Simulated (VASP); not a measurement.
# GaN: self-consistent run

GaN, Imm2 (no. 44), 2 atoms in the cell. R2SCAN; PAW potentials Ga_d, N (PBE set).

The cell is changed on purpose: last atom moved by 0.08 Å along z, cell strained by -1.0% along z.

What the run is for: forces.

## Input

INCAR:
```
SYSTEM = GaN
METAGGA = R2SCAN ; ISMEAR = 0
SIGMA = 0.03 ; LWAVE = .False.
LCHARG = .False. ; ISIF = 2
PREC = Accurate ; LASPH = .True.
LREAL = .False. ; ALGO = Normal
EDIFF = 1E-7 ; NELM = 120
GGA_COMPAT = .False. ; ENCUT = 840
EFERMI = MIDGAP ; LMIXTAU = .True.
KPAR = 4 ; NBANDS = 29
ADDGRID = .False.
```

KPOINTS:
```
Automatic mesh
0
Gamma
  17 17 17
  0 0 0
```

POSCAR:
```
GaN
1.0
    0.0000000000      2.2535006075      2.2309656014
    2.2535006075      0.0000000000      2.2309656014
    2.2535006075      2.2535006075      0.0000000000
Ga N
1 1
Direct
    0.0000000000      0.0000000000      0.0000000000
    0.2677501600      0.2677501600      0.2322498400
```

Commands:
```
cat potpaw_PBE.64/Ga_d/POTCAR potpaw_PBE.64/N/POTCAR > POTCAR
mpirun -np 4 vasp_std > vasp.out
```

## Result

- Pressure (GPa): 2.64
- Gap on the mesh (eV): 2.070
- Fermi level (eV): 6.281

Levels at the zone centre (eV from the valence top there):

| 1 | 2 | 3 |
|---|---|---|
| -0.070 | 0.000 | 2.070 |

The largest force is 1.029 eV/A.

VASP 6.6.1 took 742 s on 4 cores (AMD EPYC 9R45 (Zen 5)), a shared host.
